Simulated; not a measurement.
Structure relaxation of YGa6

The calculation used DFT PBE, scalar-relativistic, plane waves, PAW. Cutoff 420 eV, Γ-centred k mesh, Gaussian smearing, no spin polarisation in the final step.

YGa6 was placed on the sites of a reported CaB6 cell (Pm-3m, No. 221), with Y in place of Ca, Ga in place of B, at a guessed volume.

```xyz
7
Lattice="5.1375 0.0000 0.0000 0.0000 5.1375 0.0000 0.0000 0.0000 5.1375" Properties=species:S:1:pos:R:3 pbc="T T T"
Y     0.0000    0.0000    0.0000
Ga    2.5688    2.5688    1.0275
Ga    2.5688    2.5688    4.1100
Ga    1.0275    2.5688    2.5688
Ga    4.1100    2.5688    2.5688
Ga    2.5688    1.0275    2.5688
Ga    2.5688    4.1100    2.5688
```

Cell and atoms relax at zero pressure; the relaxation can't lower the symmetry of the start. After a coarse first stage the cell is made exact in the group found at 0.06 Å.

The zero of energy is the elements' standard structures at the same level; no fitted shifts are applied.

(1) Describe the relaxed structure.

(2) What are its volume, energy, density and gap?

Results:

(1) It keeps Pm-3m (No. 221). Conventional cell: a = 5.941 Å. Around Y lie 24 Ga at 4.36 Å; Ga has 1 Ga at 2.31 Å and 4 Ga at 2.57 Å.

Space group Pm-3m (No. 221). a = 5.941 Å, b = 5.941 Å, c = 5.941 Å, α = 90.00°, β = 90.00°, γ = 90.00°
| atom | site | symmetry | x | y | z |
| --- | --- | --- | --- | --- | --- |
| Y | 1a | m-3m | 0.0000 | 0.0000 | 0.0000 |
| Ga | 6f | 4m.m | 0.5000 | 0.5000 | 0.1941 |

(2) The volume per atom is 29.96 Å³ and the density is 4.02 g/cm³. The energy over the elements is 0.45 eV/atom and the gap on the 6×6×6 mesh is 0 eV (a metal).

The final run used a 6×6×6 mesh on its 7-atom cell and 0.10 eV smearing. The k mesh leaves about 4 meV/atom of noise in metals. Symmetry constrained the relaxation, so the result can be a saddle point. The steps took roughly 2.6 core-minutes in all.